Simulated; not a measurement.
The calculation used DFT PBE, scalar-relativistic, plane waves, PAW. All cells share a 420 eV cutoff and Γ-centred k meshes spaced at most about 0.3 Å⁻¹ (about 0.25 or finer for metals, 2π included). No spin polarisation.

Temperature and zero-point effects are left out.

Compare these two cells of BaTaH4, each relaxed at this level.

1.

```cif
data_structure
_symmetry_space_group_name_H-M 'Pmm2'
_symmetry_Int_Tables_number 25
_cell_length_a 3.0030
_cell_length_b 3.2751
_cell_length_c 6.8163
_cell_angle_alpha 90.000
_cell_angle_beta 90.000
_cell_angle_gamma 90.000
_cell_volume 67.04
loop_
_atom_site_label
_atom_site_type_symbol
_atom_site_symmetry_multiplicity
_atom_site_Wyckoff_symbol
_atom_site_fract_x
_atom_site_fract_y
_atom_site_fract_z
_atom_site_occupancy
Ba1 Ba 1 a 0.00000 0.00000 0.96896 1
Ta1 Ta 1 b 0.00000 0.50000 0.45108 1
H1 H 1 c 0.50000 0.00000 0.37572 1
H2 H 1 d 0.50000 0.50000 0.84684 1
H3 H 1 d 0.50000 0.50000 0.24421 1
H4 H 1 c 0.50000 0.00000 0.61318 1
```

2.

```cif
data_structure
_symmetry_space_group_name_H-M 'P4/mmm'
_symmetry_Int_Tables_number 123
_cell_length_a 4.9602
_cell_length_b 4.9602
_cell_length_c 2.9441
_cell_angle_alpha 90.000
_cell_angle_beta 90.000
_cell_angle_gamma 90.000
_cell_volume 72.43
loop_
_atom_site_label
_atom_site_type_symbol
_atom_site_symmetry_multiplicity
_atom_site_Wyckoff_symbol
_atom_site_fract_x
_atom_site_fract_y
_atom_site_fract_z
_atom_site_occupancy
Ba1 Ba 1 c 0.50000 0.50000 0.00000 1
Ta1 Ta 1 b 0.00000 0.00000 0.50000 1
H1 H 4 l 0.27723 0.00000 0.00000 1
```

Problem. Which would you expect to be lower, and how large is the difference?

Solution. Cell 2 is lower, by 0.35 eV/atom. Cell 1 has space group Pmm2 (No. 25), 11.2 Å³/atom and no gap on its mesh; cell 2 has space group P4/mmm (No. 123), 12.1 Å³/atom and no gap. Counting H atoms around Ba and Ta (those within 1.25 times the shortest such distance or 1.15 times the sum of covalent radii, 1.27 where that leaves under three; a plus sign parts nearer from farther groups), cell 1 has Ba 4+6, Ta 2+8 and cell 2 has Ba 8, Ta 8. The lower one is the more open, so pressure narrows the difference. Even the lower one lies +0.07 eV/atom against the reference forms of the elements (uncorrected), a margin that errors in the energy of the gaseous reference can exceed. In cell 1, around Ba lie 4 H at 2.37 Å, 6 H at 2.85–2.91 Å, 2 Ba at 3.00 Å, 2 H at 3.15 Å, 2 Ba at 3.28 Å and 4 Ta at 3.67–3.89 Å; Ta is surrounded by 2 H at 2.06 Å, 4 H at 2.28 Å, 4 H at 2.48 Å, 2 Ta at 3.00 Å, 2 H at 3.09 Å, 2 Ta at 3.28 Å, 4 Ba at 3.67–3.89 Å and 4 H at 3.87 Å; around H on its first site lie 1 H at 1.62 Å, 2 H at 1.87 Å and 4 Ta at 2.28 Å; 3 more sites not described. In cell 2, Ba has 8 H at 2.72 Å, 2 Ba at 2.94 Å and 8 Ta at 3.80 Å; around Ta lie 8 H at 2.01 Å, 2 Ta at 2.94 Å and 8 Ba at 3.80 Å; H has 2 H at 1.94 Å, 2 Ta at 2.01 Å, 1 H at 2.21 Å and 2 Ba at 2.72 Å. Both come from invented guesses.

These runs have no spin–orbit coupling, which can matter for Ta. With hydrogen, zero-point motion can shift such differences by 10 meV/atom or more. Cells relaxed within their symmetry can be saddle points.
